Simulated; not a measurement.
# BiS (P1): convergence with wavefunction cutoff

Aim: find how far wavefunction cutoff must go before the results for BiS settle, at PBE. This setting moves, with any that are tied to it; all else stays.

Program: an electronic-structure code. These are calculated values, not measurements. Logs are shortened: lines on timing, memory, paths and dates and some standing lists are left out, and cuts for length are marked.

## Step 1: The cell of the first run

The typed cell holds 2 atoms: a = 4.003 Å, b = 4.003 Å, c = 4.003 Å, α = 90.00°, β = 90.00°, γ = 90.00°.

The cell was built by a generator and needn't be a form met in nature.

The cell isn't the ideal one: atoms moved at random, drawn with an rms of 0.05 Å.

## Step 2: With wavefunction cutoff 200 eV

Input file input.yaml:

```yaml
crystal:
  lattice:
    - [4.00294434, 0.0, 0.0]
    - [0.0, 4.00294434, 0.0]
    - [0.0, 0.0, 4.00294434]
  atoms:
    - { symbol: Bi, position: [0.490262, 0.490246, 0.498221] }
    - { symbol: S, position: [-0.000493, -0.002053, 0.004441] }
hamiltonian:
  xc: pbe
  pseudopotentials: { kind: paw }
kpoints:
  mp_grid: { grid: [5, 5, 5] }
scf:
  occupations: { method: gaussian, width: 0.1 }
output:
  forces: true
  stress: true
  eigenvalues: true
basis:
  ecutwfc: "200 eV"
```

Potentials or basis: built-in PAW.

Run with:

```sh
> dft run input.yaml --threads 2 --pin off --max-ram 5632MiB --backend cpu --events-out ev --progress --plain --runs-dir out
```

What it wrote:

```text
Warning: basis.ecutwfc = 200 eV is below the records' recommended 420 eV, and the density's cutoff is lower with it unless basis.ecutrho_ratio is high enough to keep the records' density cutoff: compare with a run at a higher cutoff
Warning: RAYON_NUM_THREADS=2 ignored (pool sized by the plan → 2); use --threads N
Engine: dft, aarch64-unknown-linux-gnu
Pseudopotentials: kind: paw
Pseudopotential: Bi, paw, valence charge 15, recommended cutoff 420 eV (normal), Bi.paw
Pseudopotential: S, paw, valence charge 6, recommended cutoff 420 eV (normal), S.paw
Functional definition: PBE
  parameter kappa = 0.804
  parameter beta = 0.06672455060314922
  exchange = pbe_x(kappa = kappa, mu = beta*pi^2/3)
  correlation = pbe_c(beta = beta)
Crystal: 2 atoms, lattice volume = 64.141 Å³
Basis set: ecut = 200 eV, 437 PW (Γ), exchange–correlation on 40×40×40 points (8 copies of the dense FFT grid, shifted against one another)
Bands: 15, of which v1, the nominal top of the filled ones, is band 11 counted from 1 (10 counted from 0)
Symmetry: 1 space group operations
Space group: P1 (ITA 1), of the structure as read, at distance tolerance 4.0e-5 Å
k-points: 63 of 125 (time reversal used)
Non-local potential: Bi, projectors of the file, l = 0: 2, l = 1: 2, l = 2: 2, l = 3: 2
Non-local potential: S, projectors of the file, l = 0: 2, l = 1: 2, l = 2: 2
PAW form: soft (Blöchl's): semilocal exchange-correlation on the pseudo side does not see the compensation charge
PAW one-centre angular grid: Bi, 590 points (default); XC on 64 Gauss nodes
PAW one-centre angular grid: S, 110 points (default); XC on 64 Gauss nodes
Initial density: superposition of atomic densities (neutral atoms: chi_scale 0, normalization atom), corrected by the library's trained network
Initial wavefunctions: pseudopotential atomic-orbital guess
Functional: x = pbe(κ = 0.804, μ = 0.2195149727645171), c = pbe(β = 0.06672455060314922)
SCF iter   1: F=—  HF=-13288.802668 eV  |F-HF|=—  |Δ(HF+E_count)|=         —  Δρ=4.48e-2  dr2=6.63e-1  ethr=1.77e-3  ⟨swp⟩=5.0  Hψ=4359  notcnv=0
preconditioner: auto → Resta (q_TF=auto, 2.265 Å⁻¹)  ε∞=3.7  [insulator: Δε(μ)=0.126 eV  Ē_g=9.411 eV  σ=0.100 eV  W_gap=0.52  n_scr=18 (ndim 8)  ℏωp=15.4 eV  f_vac=0.000  D(μ)=4.43/eV (n_scr^D=56)  ε∞_Penn≈3.7]
SCF iter   2: F=—  HF=-13288.547755 eV  |F-HF|=—  |Δ(HF+E_count)|=   2.55e-1  Δρ=1.89e-2  dr2=1.06e-1  ethr=1.77e-3  ⟨swp⟩=2.0  Hψ=2380  notcnv=0  defer=14
preconditioner: auto → Kerker (q_TF=auto, 2.265 Å⁻¹)  [metal: Δε(μ)=0.000 eV  Ē_g=9.419 eV  σ=0.100 eV  W_gap=0.00  n_scr=18 (ndim 8)  ℏωp=15.4 eV  f_vac=0.000  D(μ)=4.57/eV (n_scr^D=56)]
SCF iter   3: F=—  HF=-13288.518749 eV  |F-HF|=—  |Δ(HF+E_count)|=   2.90e-2  Δρ=2.86e-3  dr2=3.81e-3  ethr=5.06e-4  ⟨swp⟩=2.0  Hψ=1795  notcnv=0  defer=14
SCF iter   4: F=—  HF=-13288.519347 eV  |F-HF|=—  |Δ(HF+E_count)|=   5.98e-4  Δρ=4.31e-4  dr2=3.14e-4  ethr=1.81e-5  ⟨swp⟩=2.0  Hψ=1202  notcnv=0  defer=14
SCF iter   5: F=—  HF=-13288.519301 eV  |F-HF|=—  |Δ(HF+E_count)|=   4.59e-5  Δρ=1.07e-4  dr2=8.62e-6  ethr=1.50e-6  ⟨swp⟩=1.1  Hψ=938  notcnv=0  defer=14
SCF iter   6: F=—  HF=-13288.518414 eV  |F-HF|=—  |Δ(HF+E_count)|=   8.87e-4  Δρ=2.64e-5  dr2=8.50e-7  ethr=4.11e-8  ⟨swp⟩=2.0  Hψ=1291  notcnv=0  defer=14
SCF iter   7: F=-13288.518414 eV  HF=-13288.518414 eV  |F-HF|=4.40e-8  |Δ(HF+E_count)|=   5.06e-8  Δρ=8.25e-6  dr2=8.87e-8  ethr=4.76e-10  ⟨swp⟩=6.0  Hψ=4379  notcnv=0
SCF 1 converged in 7 iterations: F = -13288.518414 eV  dr2 = 8.87e-8
SCF converged after 7 iterations
Free energy (F): -13288.518414 eV
Harris-Foulkes:  -13288.518414 eV  (|F-HF|=4.40e-8)
Internal energy: -13288.495169 eV  (E = F + TS)
E sigma→0 (E₀):  -13288.506792 eV
Entropy (-TS):   -0.023245 eV (-11.623 meV/atom)
Fermi energy:    6.790103 eV
--- Per-component energies (eV) ---
  E_band       = -161.115924
  E_kinetic    = 430.783336
  E_local      = -1723.762712  (includes V_loc(G=0)·N_el)
  E_nonlocal   = 549.878869
  E_hartree    = 546.879450
  E_xc         = -250.902276
  E_vxc        = -234.041442  (∫ρ·V_xc dr)
  E_paw        = -11249.908435  (= ΣΔE_a)
  E_vpaw       = -277.724287  (= ΣTr[D̂ρ^β])
  E_aug_tail   = -0.008982  (compensation charges beyond the density's cutoff)
  E_ewald      = -1591.454418
  E_smearing   = -0.023245  (= −TS)
  E_closure    = 0.000000  (closes the sum)
  Σ components = -13288.518414   (vs F -13288.518414, Δ=0.00e0)
--- Forces (eV/Å), atoms counted from 1 ---
  atom   1  Bi    -0.09904183    -0.08225320    -0.06628423
  atom   2  S      0.09904433     0.08225648     0.06628328
  max |Σ_I F_I| component: 3.27e-6 eV/Å
--- Stress (GPa, compression-positive) ---
      -12.004371      -0.002724      -0.002145
       -0.002724     -12.002604      -0.001728
       -0.002145      -0.001728     -12.001209
  P = ⅓ Tr σ = -12.0027 GPa (-120.027 kbar)
--- Band table (eV; the first three rows and the last of 63) ---
  k-point 0: bands = ["-17.8924", "-17.8922", "-17.6116", "-17.6112", "-17.6112", "-6.3613", "-3.3753", "4.6779", "4.6813", "4.6828", "9.3952", "9.4009", "9.4142", "11.2357", "11.2413"]
  k-point 1: bands = ["-17.6732", "-17.5801", "-17.5560", "-17.5125", "-17.5124", "-6.0884", "-3.6450", "4.4356", "4.9122", "4.9149", "7.7888", "9.0324", "9.0414", "11.5669", "12.8379"]
  k-point 2: bands = ["-17.6123", "-17.5564", "-17.3922", "-17.3177", "-17.3175", "-5.3807", "-4.3854", "4.5717", "5.4309", "5.4395", "5.8190", "8.2179", "8.2204", "12.5620", "14.2746"]
  k-point 62: bands = ["-17.6426", "-17.5822", "-17.4853", "-17.4560", "-17.2991", "-5.0629", "-4.2411", "3.5254", "4.1397", "4.8030", "6.9427", "7.4862", "8.7209", "14.2375", "14.4258"]
```

Run time: 1.2 s. Hardware: 2 threads of Arm Neoverse V1, shared host; peak memory 0.29 GiB.

What came out:

- Free energy: -13288.5184 eV
- Pressure: -12.0 GPa
- Largest force: 0.145 eV/Å
- Band gap on the k mesh: none (metal or under the smearing width)

## Step 3: With wavefunction cutoff 250 eV

input.yaml, as its differences from that of step 2:

```diff
@@ -20,2 +20,2 @@
 basis:
-  ecutwfc: "200 eV"
+  ecutwfc: "250 eV"
```

Potentials or basis: built-in PAW.

Run with:

```sh
> dft run input.yaml --threads 2 --pin off --max-ram 5632MiB --backend cpu --events-out ev --progress --plain --runs-dir out
```

It took 1.5 s on 2 threads of Arm Neoverse V1, shared host; peak memory 0.31 GiB.

What came out:

| Property | Result |
| --- | --- |
| Free energy | -13296.5952 eV |
| Pressure | -10.8 GPa |
| Largest force | 0.105 eV/Å |
| Band gap on the k mesh | none (metal or under the smearing width) |

## Step 4: With wavefunction cutoff 300 eV

input.yaml, as its differences from that of step 3:

```diff
@@ -20,2 +20,2 @@
 basis:
-  ecutwfc: "250 eV"
+  ecutwfc: "300 eV"
```

Run with:

```sh
> dft run input.yaml --threads 2 --pin off --max-ram 5632MiB --backend cpu --events-out ev --progress --plain --runs-dir out
```

Run time: 1.8 s. Hardware: 2 threads of Arm Neoverse V1, shared host; peak memory 0.32 GiB.

Results:

* Free energy: -13297.5629 eV
* Pressure: -10.8 GPa
* Largest force: 0.112 eV/Å
* Band gap on the k mesh: none (metal or under the smearing width)

## Step 5: With wavefunction cutoff 350 eV

input.yaml, as its differences from that of step 4:

```diff
@@ -20,2 +20,2 @@
 basis:
-  ecutwfc: "300 eV"
+  ecutwfc: "350 eV"
```

Run with:

```sh
> dft run input.yaml --threads 2 --pin off --max-ram 5632MiB --backend cpu --events-out ev --progress --plain --runs-dir out
```

Run time: 2.4 s. Hardware: 2 threads of Arm Neoverse V1, shared host; peak memory 0.34 GiB.

Results:

- Free energy: -13297.6514 eV
- Pressure: -10.8 GPa
- Largest force: 0.112 eV/Å
- Band gap on the k mesh: none (metal or under the smearing width)

## Step 6: With wavefunction cutoff 400 eV

input.yaml, as its differences from that of step 5:

```diff
@@ -20,2 +20,2 @@
 basis:
-  ecutwfc: "350 eV"
+  ecutwfc: "400 eV"
```

Potentials or basis: built-in PAW.

Run with:

```sh
> dft run input.yaml --threads 2 --pin off --max-ram 5632MiB --backend cpu --events-out ev --progress --plain --runs-dir out
```

Run time: 2.8 s. Hardware: 2 threads of Arm Neoverse V1, shared host; peak memory 0.35 GiB.

Results (log left out):

```
Free energy            : -13297.6553 eV
Pressure               : -10.8 GPa
Largest force          : 0.112 eV/Å
Band gap on the k mesh : none (metal or under the smearing width)
```

## Step 7: With wavefunction cutoff 450 eV

input.yaml, as its differences from that of step 6:

```diff
@@ -20,2 +20,2 @@
 basis:
-  ecutwfc: "400 eV"
+  ecutwfc: "450 eV"
```

Run with:

```sh
> dft run input.yaml --threads 2 --pin off --max-ram 5632MiB --backend cpu --events-out ev --progress --plain --runs-dir out
```

It took 3.3 s on 2 threads of Arm Neoverse V1, shared host; peak memory 0.37 GiB.

The run converged. Its results:

| Property | Result |
| --- | --- |
| Free energy | -13297.6565 eV |
| Pressure | -10.8 GPa |
| Largest force | 0.112 eV/Å |
| Band gap on the k mesh | none (metal or under the smearing width) |

## Step 8: With wavefunction cutoff 500 eV

input.yaml, as its differences from that of step 7:

```diff
@@ -20,2 +20,2 @@
 basis:
-  ecutwfc: "450 eV"
+  ecutwfc: "500 eV"
```

Run with:

```sh
> dft run input.yaml --threads 2 --pin off --max-ram 5632MiB --backend cpu --events-out ev --progress --plain --runs-dir out
```

Run time: 3.8 s. Hardware: 2 threads of Arm Neoverse V1, shared host; peak memory 0.38 GiB.

The run converged. Its results:

- Free energy: -13297.6572 eV
- Pressure: -10.8 GPa
- Largest force: 0.112 eV/Å
- Band gap on the k mesh: none (metal or under the smearing width)

## Step 9: With wavefunction cutoff 600 eV

input.yaml, as its differences from that of step 8:

```diff
@@ -20,2 +20,2 @@
 basis:
-  ecutwfc: "500 eV"
+  ecutwfc: "600 eV"
```

Potentials or basis: built-in PAW.

Run with:

```sh
> dft run input.yaml --threads 2 --pin off --max-ram 5632MiB --backend cpu --events-out ev --progress --plain --runs-dir out
```

Wall time 4.5 s (2 threads of Arm Neoverse V1, shared host); peak memory 0.42 GiB.

It converged, with:

```yaml
Free_energy: -13297.6574 eV
Pressure: -10.8 GPa
Largest_force: 0.112 eV/Å
Band_gap_on_the_k_mesh: none (metal or under the smearing width)
```

## Step 10: With wavefunction cutoff 800 eV

input.yaml, as its differences from that of step 9:

```diff
@@ -20,2 +20,2 @@
 basis:
-  ecutwfc: "600 eV"
+  ecutwfc: "800 eV"
```

Run with:

```sh
> dft run input.yaml --threads 2 --pin off --max-ram 5632MiB --backend cpu --events-out ev --progress --plain --runs-dir out
```

It took 6.8 s on 2 threads of Arm Neoverse V1, shared host; peak memory 0.44 GiB.

The run converged. Its results:

```
Free energy            : -13297.6575 eV
Pressure               : -10.8 GPa
Largest force          : 0.112 eV/Å
Band gap on the k mesh : none (metal or under the smearing width)
```

## Step 11: Summary

```csv
wavefunction cutoff,"energy less the tightest run, at zero smearing (meV/atom)",pressure (GPa),largest force (eV/Å),SCF cycles,CPU time (s),peak memory (GiB)
200 eV,4569.24,-12.00,0.145,7,2.3,0.29
250 eV,530.98,-10.78,0.105,6,2.9,0.31
300 eV,47.30,-10.83,0.112,6,3.5,0.32
350 eV,3.03,-10.81,0.112,6,4.5,0.34
400 eV,1.11,-10.81,0.112,6,5.4,0.35
450 eV,0.50,-10.81,0.112,6,6.4,0.37
500 eV,0.16,-10.81,0.112,6,7.4,0.38
600 eV,0.05,-10.81,0.112,6,8.7,0.42
800 eV,0.00,-10.81,0.112,6,13,0.44
```

Against the tightest run, the energy stays within 1 meV/atom from 450 eV on; the pressure stays within 0.1 GPa from 250 eV on; the largest force stays within 0.005 eV/Å from 300 eV on. The tightest run that finished is the yardstick and may itself not be fully converged.

Caveats: spin-orbit coupling is left out, which moves the levels of the heavy elements.
